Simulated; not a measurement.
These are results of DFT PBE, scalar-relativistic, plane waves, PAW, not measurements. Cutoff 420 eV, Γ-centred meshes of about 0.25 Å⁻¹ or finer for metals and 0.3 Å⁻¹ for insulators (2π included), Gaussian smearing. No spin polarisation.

Relaxed structures of InTe₄, with energies over the first row. Coordination counts Te atoms around In (those within 1.25 times the shortest such distance or 1.15 times the sum of covalent radii; a plus sign parts nearer from farther groups; the shortest distance is added where it is long for a bond).

| # | form | sites | V (Å³/atom) | coordination | ΔE (meV/atom) |
| --- | --- | --- | --- | --- | --- |
| 1 | R-3m | In 3a; Te 6c, 6c | 32.0 | In 6 | 0 |
| 2 | P4/nmm | In 2a; Te 8i | 38.9 | In 4+4 | 66 |
| 3 | P4/mcc | In 2a; Te 8m | 33.0 | In 8 | 79 |
| 4 | P4/nbm | In 2a; Te 8m | 34.7 | In 8 | 90 |
| 5 | Fmmm | In 4a; Te 8c, 8i | 38.4 | In 4+6 from 3.5 Å | 124 |

A further structure, relaxed alike:

```cif
data_structure
_symmetry_space_group_name_H-M 'I4/mmm'
_symmetry_Int_Tables_number 139
_cell_length_a 6.1471
_cell_length_b 6.1471
_cell_length_c 11.3338
_cell_angle_alpha 90.000
_cell_angle_beta 90.000
_cell_angle_gamma 90.000
_cell_volume 428.26
loop_
_atom_site_label
_atom_site_type_symbol
_atom_site_symmetry_multiplicity
_atom_site_Wyckoff_symbol
_atom_site_fract_x
_atom_site_fract_y
_atom_site_fract_z
_atom_site_occupancy
In1 In 2 a 0.00000 0.00000 0.00000 1
Te1 Te 8 f 0.25000 0.25000 0.25000 1
```

Question: Where does it fall in the ranking, and at what energy?

Answer: It falls between rows 4 and 5, 108 meV/atom above row 1, with space group I4/mmm (No. 139) and 42.8 Å³/atom. Counting Te atoms around In, this cell has In 8 from 3.6 Å and row 1 has In 6. In has 8 Te at 3.57 Å; around Te lie 4 Te at 3.07 Å and 2 In at 3.57 Å.

For metals, differences of a few meV/atom aren't resolved. Weakly bound directions are ill-defined at this level, which has no dispersion term (P4/nbm), and this can change margins and order among such cells. These runs have no spin–orbit coupling, which can matter for Te. In R-3m, I4/mmm, Fmmm an odd number of electrons in the primitive cell allows no gap without spin; a larger cell or a magnetic state could open one. Cells relaxed within their symmetry can be saddle points.

Cost: 6 of the runs behind this (PBE cell relaxation; inputs of 5 to 10 atoms) took 3.4 to 11 min of wall time each (median 7.3 min), on one thread of Intel Xeon at 2.7 GHz. Launch command: `dft run input.yaml --threads 1 --pin off --max-ram 2560MiB --backend cpu --events-out ev --progress --plain --runs-dir out`. The hosts were shared with other jobs. The program was a development build.
